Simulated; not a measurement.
The calculation used an electronic-structure code, DFT PBE, scalar-relativistic, plane waves, PAW. Settings: cutoff 420 eV, Γ-centred meshes spaced at most about 0.3 Å⁻¹, and about 0.25 Å⁻¹ or finer for metals (2π included), Gaussian smearing. No spin polarisation.

Each guess is relaxed in cell and atoms at zero pressure, on a coarse mesh first where it starts far from rest and then on a converged one. The steps can't lower the symmetry of the start, but it can rise. Energies are static (0 K, no zero-point motion).

Two unrelaxed guesses for Sc2B5F:

Guess 1.

```
Sc B F
1.0
     4.92456    0.00000    0.00000
     0.00000    4.92456    0.00000
     0.00000    0.00000    3.42571
Sc B F
2 5 1
Direct
  0.00000 0.50000 0.50000
  0.50000 0.00000 0.50000
  0.00000 0.00000 0.50000
  0.77948 0.77948 0.00000
  0.22052 0.77948 0.00000
  0.22052 0.22052 0.00000
  0.77948 0.22052 0.00000
  0.00000 0.00000 0.00000
```

Guess 2.

```
Sc B F
1.0
     4.11936    0.00000    0.00000
    -2.05968    3.56747    0.00000
     0.00000    0.00000    7.22587
Sc B F
2 5 1
Cartesian
  2.0597 1.1891 0.0000
  0.0000 0.0000 3.6129
  0.0000 0.0000 5.6306
  0.0000 0.0000 1.5953
  -0.6169 2.7345 0.0000
  0.0000 1.6660 0.0000
  0.6169 2.7345 0.0000
  0.0000 2.3783 3.6129
```

Problem. Which guess leads to the lower structure, and by how much?

Solution. Guess 2 ends lower, by 0.75 eV/atom. Guess 1: P4/mmm at 10.4 Å³/atom → P4/mmm at 11.8 Å³/atom; Guess 2: P-6m2 at 13.3 Å³/atom → P-6m2 at 13.5 Å³/atom. Counting B or Sc atoms around F (for each partner element, those within 1.25 times its shortest distance or 1.15 times the sum of covalent radii, where it is the nearest in units of that sum or under 1.3; the shortest distance is added where it exceeds 1.18 times the sum of covalent radii), the end of guess 1 has F 2 from 1.8 Å and the end of guess 2 has F 3. The end of guess 1 holds B–B units of three or more atoms (shortest 1.63 Å); the end of guess 2 holds B–B nets (shortest 1.67 Å). End of guess 1. Conventional cell: a = 5.147 Å, c = 3.554 Å. Around Sc lie 10 B at 2.57–2.63 Å; B on a site of symmetry 4/mmm is surrounded by 2 F at 1.78 Å and 4 Sc at 2.57 Å; around F lie 2 B at 1.78 Å; 1 more site not described. End of guess 2. Conventional cell: a = 4.443 Å, c = 6.308 Å. Sc on its first site is surrounded by 6 B at 2.24 Å and 6 B at 2.70 Å; around B on a site of symmetry 3m lie 1 B at 1.67 Å, 3 B at 1.80 Å, 1 Sc at 2.32 Å and 3 Sc at 2.70 Å; around F lie 3 Sc at 2.57 Å; 2 more sites not described.

Ends held by symmetry can be saddle points.
